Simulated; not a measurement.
The calculation used DFT PBE, scalar-relativistic, plane waves, PAW. Settings: cutoff 420 eV, Γ-centred meshes spaced at most about 0.3 Å⁻¹, and about 0.25 Å⁻¹ or finer for metals (2π included), Gaussian smearing. No spin polarisation.

Temperature and zero-point effects are left out.

Compare these two cells of Al₃H, each relaxed at this level.

1.

Space group P6_322 (No. 182). a = 5.029 Å, b = 5.029 Å, c = 4.779 Å, α = 90.00°, β = 90.00°, γ = 120.00°
```
atom  site  symmetry       x       y       z
  Al    6g       .2.  0.3259  0.0000  0.0000
   H    2c       3.2  0.3333  0.6667  0.2500
```

2.

Space group P-6m2 (No. 187). a = 2.841 Å, b = 2.841 Å, c = 7.668 Å, α = 90.00°, β = 90.00°, γ = 120.00°
```csv
atom,site,symmetry,x,y,z
Al,1a,-6m2,0.0000,0.0000,0.0000
Al,2i,3m.,0.6667,0.3333,0.6882
H,1b,-6m2,0.0000,0.0000,0.5000
```

Question: Which would you expect to be lower, and how large is the difference?

Answer: Cell 1 is lower, by 7 meV/atom. Cell 1 has space group P6_322 (No. 182), 13.1 Å³/atom and no gap on its mesh; cell 2 has space group P-6m2 (No. 187), 13.4 Å³/atom and no gap. Counting Al atoms around H (those within 1.25 times the shortest such distance or 1.15 times the sum of covalent radii; the shortest distance is added where it is long for a bond), cell 1 has H 6 and cell 2 has H 6 from 2.2 Å. Even the lower one lies +0.22 eV/atom against the reference forms of the elements (uncorrected), so neither is stable at this level. In cell 1, Al has 2 H at 2.07 Å; around H lie 6 Al at 2.07 Å. In cell 2, Al on a site of symmetry -6m2 has 12 Al at 2.84–2.90 Å; Al on a site of symmetry 3m has 3 H at 2.18 Å and 10 Al at 2.84–2.90 Å; H is surrounded by 6 Al at 2.18 Å. Both come from invented guesses. The lowest form computed isn't among them: it has space group Pmmn (No. 59), 13.5 Å³/atom and lies 53 meV/atom below the best shown.

The k mesh leaves some 4 meV/atom of noise in the energy of each metallic cell. With hydrogen, zero-point motion can shift such differences by 10 meV/atom or more. Cells relaxed within their symmetry can be saddle points. Some candidate types were left out of the draw beforehand, so a known form may be missing.
